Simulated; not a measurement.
Method: DFT PBE, scalar-relativistic, plane waves, PAW. All cells share a 420 eV cutoff and Γ-centred k meshes spaced at most about 0.3 Å⁻¹ (2π included). No spin polarisation.

All energies are static (0 K, no zero-point motion).

Task: Order these relaxed structures of Be₂ZnO₃ by energy, lowest first, with the energy over the lowest of them.
A.

Space group Cmc2_1 (No. 36). a = 8.720 Å, b = 5.012 Å, c = 4.634 Å, α = 90.00°, β = 90.00°, γ = 90.00°
| atom | site | symmetry | x | y | z |
| --- | --- | --- | --- | --- | --- |
| Be | 8b | 1 | 0.6738 | 0.1601 | 0.5049 |
| Zn | 4a | m.. | 0.0000 | 0.8200 | 0.9956 |
| O | 8b | 1 | 0.6922 | 0.1436 | 0.8647 |
| O | 4a | m.. | 0.0000 | 0.2161 | 0.9295 |

B.

Space group Cc (No. 9). a = 4.984 Å, b = 8.732 Å, c = 4.920 Å, α = 90.00°, β = 107.91°, γ = 90.00°
| atom | site | symmetry | x | y | z |
| --- | --- | --- | --- | --- | --- |
| Be | 4a | 1 | 0.0052 | 0.4162 | 0.0005 |
| Be | 4a | 1 | 0.4961 | 0.2420 | 0.9993 |
| Zn | 4a | 1 | 0.0040 | 0.0870 | 0.0093 |
| O | 4a | 1 | 0.4182 | 0.0796 | 0.1387 |
| O | 4a | 1 | 0.3466 | 0.3910 | 0.0937 |
| O | 4a | 1 | 0.8549 | 0.2738 | 0.1334 |

Result: A (0 meV/atom), B (43 meV/atom). Counting O atoms around Be and Zn (those within 1.25 times the shortest such distance or 1.15 times the sum of covalent radii, 1.27 where that leaves under three): A has Be 4, Zn 4; B has Be 4, Zn 4. Both come from invented guesses.

Cells relaxed within their symmetry can be saddle points. Some structure types and database cells were kept out of the candidates from the start, so a known form may be missing.
